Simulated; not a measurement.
Run on zincblende GaAs (110), 2 layers: DFT, PBE, PAW with the program's default frozen-core files, scalar-relativistic. This run: vacuum of 11 Å.

The slab is cut from a bulk crystal relaxed on PAW files (its atoms may have been relaxed since), whose type needn't be the stable one.

Command: `dft run input.yaml --threads 1 --pin off --max-ram 3584MiB --backend cpu --events-out ev --progress --plain --runs-dir out` It took 22 s on 1 thread of Arm Neoverse V2, with other jobs on the host, peak memory 0.48 GiB.

```yaml
crystal:
  lattice:
    - [4.0620561046, 0.0, 0.0]
    - [0.0, 5.7446148342, 0.0]
    - [0.0, 0.0, 13.5245]
  atoms:
    - { symbol: Ga, position: [0.0, 0.837799009, 0.4785791581] }
    - { symbol: As, position: [0.5, 0.6621985434, 0.4066680218] }
    - { symbol: Ga, position: [0.5, 0.3378020738, 0.521423108] }
    - { symbol: As, position: [0.0, 0.1622003738, 0.5933319782] }
kpoints:
  mp_grid: { grid: [8, 5, 1] }
scf:
  occupations: { method: fermi_dirac, width: 0.02 }
hamiltonian:
  xc: pbe
  pseudopotentials: { kind: paw }
output:
  forces: true
  stress: true
  eigenvalues: true
efield:
  axis: 3
  amplitude: 0
  dipole_correction: true
```

Output:

```
Engine: dft
Pseudopotentials: kind: paw
Pseudopotential: Ga, paw, valence charge 13, recommended cutoff 420 eV (normal), Ga.paw
Pseudopotential: As, paw, valence charge 15, recommended cutoff 420 eV (normal), As.paw
Functional definition: PBE
  parameter kappa = 0.804
  parameter beta = 0.06672455060314922
  exchange = pbe_x(kappa = kappa, mu = beta*pi^2/3)
  correlation = pbe_c(beta = beta)
Crystal: 4 atoms, lattice volume = 315.594 Å³
Basis set: ecut = 420 eV, 6203 PW (Γ), exchange–correlation on 60×80×192 points (8 copies of the dense FFT grid, shifted against one another)
Bands: 34, of which v1, the nominal top of the filled ones, is band 28 counted from 1 (27 counted from 0)
Symmetry: 2 space group operations
k-points: 15 of 40 (time reversal used)
Non-local potential: Ga, projectors of the file, l = 0: 2, l = 1: 2, l = 2: 3, l = 3: 1
Non-local potential: As, projectors of the file, l = 0: 2, l = 1: 2, l = 2: 3, l = 3: 1
PAW form: soft (Blöchl's): semilocal exchange-correlation on the pseudo side does not see the compensation charge
PAW one-centre angular grid: Ga, 590 points (default); XC on 64 Gauss nodes
PAW one-centre angular grid: As, 590 points (default); XC on 64 Gauss nodes
Initial density: superposition of atomic densities (neutral atoms: chi_scale 0, normalization atom), corrected by the library's trained network
Initial wavefunctions: pseudopotential atomic-orbital guess
Functional: x = pbe(κ = 0.804, μ = 0.2195149727645171), c = pbe(β = 0.06672455060314922)
SCF iter   1: F=—  HF=-17278.446749 eV  |F-HF|=—  |Δ(HF+E_count)|=         —  Δρ=1.08e-3  dr2=5.63e-3  ethr=1.77e-3  p=-0.000 e·Å  D=-1.89e-6 V/Å  ΔV_dip=0.00 eV  dr2_dipole=3.21e-10  V_vac-E_F(+/−)=4.48/4.48 eV  ⟨swp⟩=7.3  Hψ=2174  notcnv=0
efield: sawtooth ramp at fractional position 0.9500 (placed from the atoms, in the widest stretch of the axis that holds none; the zero of the levels goes with the place), width 0.1000; the density the first Hamiltonian is built on has a dipole p = -0.000 e·Å; the dipole correction subtracts the counter field D = -1.89e-6 V/Å, which shifts the + side's vacuum level by +0.00 eV against the − side's; the planar-averaged density in the ramp window peaks in size at 1.9e-5 e/Å³
preconditioner: auto → Resta (q_TF=auto, 2.045 Å⁻¹)  ε∞=1.8  [insulator: Δε(μ)=1.522 eV  Ē_g=13.693 eV  σ=0.020 eV  W_gap=1.00  n_scr=44 (ndim 8)  ℏωp=12.5 eV  f_vac=0.634  D(μ)=0.00/eV (n_scr^D=0)  ε∞_Penn≈1.8  vacuum switching on, ρ_ref=1.4e-2 e/Å³]
SCF iter   2: F=—  HF=-17278.445427 eV  |F-HF|=—  |Δ(HF+E_count)|=   1.32e-3  Δρ=6.59e-4  dr2=1.58e-3  ethr=1.01e-5  p=-0.000 e·Å  D=-9.01e-6 V/Å  ΔV_dip=0.00 eV  dr2_dipole=4.14e-10  V_vac-E_F(+/−)=4.47/4.47 eV  ⟨swp⟩=2.1  Hψ=912  notcnv=0  defer=30
SCF iter   3: F=—  HF=-17278.446369 eV  |F-HF|=—  |Δ(HF+E_count)|=   9.42e-4  Δρ=3.82e-4  dr2=3.00e-4  ethr=2.82e-6  p=0.000 e·Å  D=1.05e-5 V/Å  ΔV_dip=-0.00 eV  dr2_dipole=3.00e-9  V_vac-E_F(+/−)=4.48/4.48 eV  ⟨swp⟩=2.1  Hψ=812  notcnv=0  defer=30
SCF iter   4: F=—  HF=-17278.446107 eV  |F-HF|=—  |Δ(HF+E_count)|=   2.62e-4  Δρ=8.57e-5  dr2=2.30e-5  ethr=5.36e-7  p=-0.000 e·Å  D=-2.87e-6 V/Å  ΔV_dip=0.00 eV  dr2_dipole=4.71e-10  V_vac-E_F(+/−)=4.47/4.47 eV  ⟨swp⟩=2.0  Hψ=750  notcnv=0  defer=30
SCF iter   5: F=—  HF=-17278.446127 eV  |F-HF|=—  |Δ(HF+E_count)|=   1.99e-5  Δρ=2.54e-5  dr2=4.24e-6  ethr=4.11e-8  p=0.000 e·Å  D=9.67e-6 V/Å  ΔV_dip=-0.00 eV  dr2_dipole=5.14e-9  V_vac-E_F(+/−)=4.47/4.48 eV  ⟨swp⟩=2.0  Hψ=902  notcnv=0  defer=30
SCF iter   6: F=—  HF=-17278.446127 eV  |F-HF|=—  |Δ(HF+E_count)|=   3.90e-7  Δρ=9.07e-6  dr2=4.45e-7  ethr=7.58e-9  p=-0.000 e·Å  D=-1.64e-5 V/Å  ΔV_dip=0.00 eV  dr2_dipole=1.05e-8  V_vac-E_F(+/−)=4.47/4.47 eV  ⟨swp⟩=2.0  Hψ=900  notcnv=0  defer=30
SCF iter   7: F=—  HF=-17278.446128 eV  |F-HF|=—  |Δ(HF+E_count)|=   2.42e-7  Δρ=3.90e-6  dr2=1.24e-7  ethr=1.79e-10  p=0.000 e·Å  D=2.69e-5 V/Å  ΔV_dip=-0.00 eV  dr2_dipole=3.45e-8  V_vac-E_F(+/−)=4.47/4.47 eV  ⟨swp⟩=11.1  Hψ=2404  notcnv=0
SCF iter   8: F=-17278.446127 eV  HF=-17278.446128 eV  |F-HF|=6.30e-8  |Δ(HF+E_count)|=   2.01e-8  Δρ=2.36e-6  dr2=6.26e-8  ethr=1.79e-10  p=-0.000 e·Å  D=-2.24e-5 V/Å  ΔV_dip=0.00 eV  dr2_dipole=2.01e-8  V_vac-E_F(+/−)=4.47/4.47 eV  ⟨swp⟩=4.9  Hψ=1807  notcnv=0
WARN: efield: at this solve's end the planar-averaged density reaches 1.62e-5 e/Å³ inside the ramp window [0.8761, 0.1239] (bound 1e-5 e/Å³); the window's nearer edge stands 3.82 Å from this solve's nearest atom along the axis. Its work functions, free energy, forces, stress, dipole, levels and responses can be off, and this figure does not tell by how much. A short vacuum, a low `basis.ecutwfc` or `basis.ecutrho_ratio` and negative occupations (`scf.occupations.method`) can put density there. See the manual's quickstart, § The vacuum guard
SCF 1 converged in 8 iterations: F = -17278.446127 eV  dr2 = 6.26e-8
  greatest PAW one-centre occupation: 0.999 electrons in one spin orbital (limit 2), on the As atom at site 3 (counted from 0), in its partial waves of l = 2
SCF converged after 8 iterations
Free energy (F): -17278.446127 eV
Harris-Foulkes:  -17278.446128 eV  (|F-HF|=6.30e-8)
Internal energy: -17278.446127 eV  (E = F + TS)
E sigma→0 (E₀):  -17278.446127 eV
Fermi energy:    -0.699323 eV
Dipole field:    D = 0.000129 V/Å  (p = 0.000226 e·Å, saw-weighted, corrected)
Work function:   Φ+ = 4.4734 eV   Φ− = 4.4753 eV
Levels:          The Fermi level and band energies are counted from a zero that moves with the ramp; work functions are not
Vacuum region:   at the solve's end the planar-averaged density reaches 1.62e-5 e/Å³ inside the ramp window [0.8761, 0.1239] (bound 1e-5 e/Å³)
--- Per-component energies (eV) ---
  E_band       = -1130.661045
  E_kinetic    = 432.607944
  E_local      = -23364.715229  (includes V_loc(G=0)·N_el)
  E_nonlocal   = -494.157526
  E_hartree    = 11459.672745
  E_xc         = -294.125849
  E_vxc        = -270.639312  (∫ρ·V_xc dr)
  E_paw        = -7644.857955  (= ΣΔE_a)
  E_vpaw       = -353.097638  (= ΣTr[D̂ρ^β])
  E_aug_tail   = -0.000224  (compensation charges beyond the density's cutoff)
  E_efield     = 0.000000  (sawtooth field / dipole correction)
  E_vefield    = -0.000000  (∫n·V_field dr)
  E_ewald      = 2627.129967
  E_smearing   = -0.000000  (= −TS)
  E_closure    = 0.000000  (closes the sum)
  Σ components = -17278.446127   (vs F -17278.446127, Δ=0.00e0)
--- Forces (eV/Å), atoms counted from 1 ---
  atom   1  Ga     0.00000000    -0.00007689    -0.00013344
  atom   2  As    -0.00000000     0.00019023     0.00009194
  atom   3  Ga     0.00000000    -0.00022733    -0.00002075
  atom   4  As    -0.00000000     0.00010244    -0.00003303
  max |Σ_I F_I| component: 9.53e-5 eV/Å
--- Stress (GPa, compression-positive) ---
       -1.097533      -0.000000      -0.000000
       -0.000000       0.016731      -0.000062
       -0.000000      -0.000062      -0.000125
  P = ⅓ Tr σ = -0.3603 GPa (-3.603 kbar)
--- Band table (eV; the first three rows and the last of 15) ---
  k-point 0: bands = ["-35.9864", "-35.9856", "-35.9754", "-35.9751", "-35.9612", "-35.9608", "-35.9463", "-35.9459", "-35.9438", "-35.9434", "-16.0348", "-15.9662", "-15.9110", "-15.9015", "-15.8914", "-15.8793", "-15.8733", "-15.8561", "-15.8132", "-15.7873", "-12.5209", "-11.2631", "-6.3771", "-4.6448", "-3.1258", "-2.9605", "-2.5031", "-1.4450", "0.2940", "0.5486", "1.0477", "2.8793", "3.5795", "3.6858"]
  k-point 1: bands = ["-35.9863", "-35.9857", "-35.9754", "-35.9751", "-35.9612", "-35.9608", "-35.9463", "-35.9459", "-35.9438", "-35.9434", "-16.0293", "-15.9741", "-15.9084", "-15.8977", "-15.8944", "-15.8753", "-15.8702", "-15.8508", "-15.8189", "-15.7947", "-12.4197", "-11.4056", "-6.3303", "-4.9764", "-2.8399", "-2.7628", "-2.2910", "-1.6218", "0.1987", "0.6499", "1.1880", "2.6015", "3.4721", "3.8034"]
  k-point 2: bands = ["-35.9862", "-35.9858", "-35.9754", "-35.9751", "-35.9612", "-35.9608", "-35.9463", "-35.9459", "-35.9438", "-35.9434", "-16.0139", "-15.9931", "-15.9027", "-15.8977", "-15.8893", "-15.8810", "-15.8530", "-15.8352", "-15.8340", "-15.8136", "-12.1385", "-11.7534", "-6.0873", "-5.5898", "-2.5052", "-2.1014", "-2.0447", "-1.9769", "0.0603", "0.3972", "1.7457", "2.4223", "3.6906", "3.7233"]
  k-point 14: bands = ["-35.9852", "-35.9849", "-35.9757", "-35.9754", "-35.9615", "-35.9612", "-35.9462", "-35.9459", "-35.9435", "-35.9432", "-15.9883", "-15.9883", "-15.9156", "-15.9156", "-15.8905", "-15.8905", "-15.8678", "-15.8678", "-15.7942", "-15.7942", "-11.1487", "-11.1485", "-7.1889", "-7.1888", "-3.2459", "-3.2458", "-2.7345", "-2.7343", "1.3363", "1.3363", "1.7915", "1.7915", "4.4121", "4.4122"]
```

The program warned of electron density in the middle of the vacuum in some runs, so work functions there carry some error.
